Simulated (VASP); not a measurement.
Pt2SeS:

```
Pt Se S
1.0
     4.41594    0.00000    0.00000
    -2.20797    3.82432    0.00000
     0.00000    0.00000    4.63674
Pt Se S
2 1 1
Cartesian
  0.0000 2.5495 0.0000
  2.2080 1.2748 0.0000
  0.0000 0.0000 0.0000
  0.0000 0.0000 2.3184
```

The cell was built by a generator and needn't be a form met in nature.

The cell isn't the ideal one: species swapped into the Na2LiN type (P6/mmm, No. 191).

| Quantity | Value |
| --- | --- |
| Program | VASP 6.6.1 |
| Task | relaxation of cell and atoms |
| Functional | PBE |
| Potentials or basis | VASP PAW PBE potentials, release 64 (Pt, Se, S) |
| Cutoff | 600 eV |
| k mesh | 6 × 6 × 4 |
| Occupations | gaussian, width 0.1 eV |
| Spin | no spin polarisation |

At the start: pressure 16.4 GPa; volume 19.58 Å³/atom.

**Question.** Where does the relaxation end?

**Answer.** Over 6 steps the energy falls by 136.7 meV/atom and the volume is 22.75 Å³/atom (+16.2 %); space group P6/mmm (No. 191, to 0.05 Å).

Step by step:
```tsv
step	energy change (eV)	largest force (eV/Å)	pressure (GPa)	volume (Å³)
1	0.0000	0.0000	16.41	78.30
2	-0.0156	0.0000	-8.66	103.29
3	-0.4801	0.0000	-0.08	89.37
4	-0.4804	0.0000	0.16	89.13
5	-0.5465	0.0000	0.11	90.86
6	-0.5468	0.0000	0.13	90.99
```

Final structure:
```
Pt Se S
1.0
     4.57861    0.00000    0.00000
    -2.28931    3.96520    0.00000
     0.00000    0.00000    5.01200
Pt Se S
2 1 1
Direct
  0.33333 0.66667 0.00000
  0.66667 0.33333 0.00000
  0.00000 0.00000 0.00000
  0.00000 0.00000 0.50000
```

Caveat: the volume moved by over 15 % at a fixed basis, so the end points are rough.

Cost: the PBE cell relaxation behind this (4 atoms in its input) took 2.8 min on one MPI rank of Intel Xeon 6975P-C (Granite Rapids). Command: `mpirun -np 1 vasp_std > vasp.out`. The host was shared, so the time is rough.
